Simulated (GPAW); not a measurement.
TiSe:

```xyz
2
Lattice="3.2036 0.0000 0.0000 0.0000 3.2036 0.0000 0.0000 0.0000 3.2036" Properties=species:S:1:pos:R:3 pbc="T T T"
Ti    0.0000    0.0000    0.0000
Se    1.6018    1.6018    1.6018
```

The cell was built by a generator and needn't be a form met in nature.

```yaml
Program: GPAW 26.7.0
Task: relaxation of cell and atoms
Functional: PBE
Dispersion: D3(BJ)
Potentials_or_basis: GPAW PAW data sets (gpaw-data 1.2.1)
Cutoff: 600 eV
Basis: pw
k_mesh: 8 × 8 × 8
Occupations: fermi-dirac, width 0.05 eV
Spin: no spin polarisation
```

At the start: pressure -6.0 GPa; volume 16.44 Å³/atom.

**Question.** How do energy, volume and symmetry change on relaxing?

**Answer.** Over 4 steps the energy falls by 13.5 meV/atom and the volume is 15.62 Å³/atom (-5.0 %); space group Pm-3m (No. 221, to 0.05 Å).

Step by step:
| step | energy change (eV) | largest force (eV/Å) | pressure (GPa) | volume (Å³) |
| --- | --- | --- | --- | --- |
| 1 | 0.0000 | 0.0000 | -6.03 | 32.88 |
| 2 | -0.0130 | 0.0000 | -4.60 | 32.45 |
| 3 | -0.0266 | 0.0000 | 0.32 | 31.16 |
| 4 | -0.0270 | 0.0000 | -0.02 | 31.24 |

Final structure:
```
Ti Se
1.0
     3.14949    0.00000    0.00000
     0.00000    3.14949    0.00000
     0.00000    0.00000    3.14949
Ti Se
1 1
Direct
  0.00000 0.00000 0.00000
  0.50000 0.50000 0.50000
```

Caveat: the real-space grid changes only in steps as the cell moves; pairwise dispersion overbinds metals, which lowers pressure and volume.

Cost: the PBE+D3(BJ) cell relaxation behind this (2 atoms in its input) took 36 s (wall time) on one thread of Arm Neoverse V2. The host was shared with other jobs, which can slow a run.
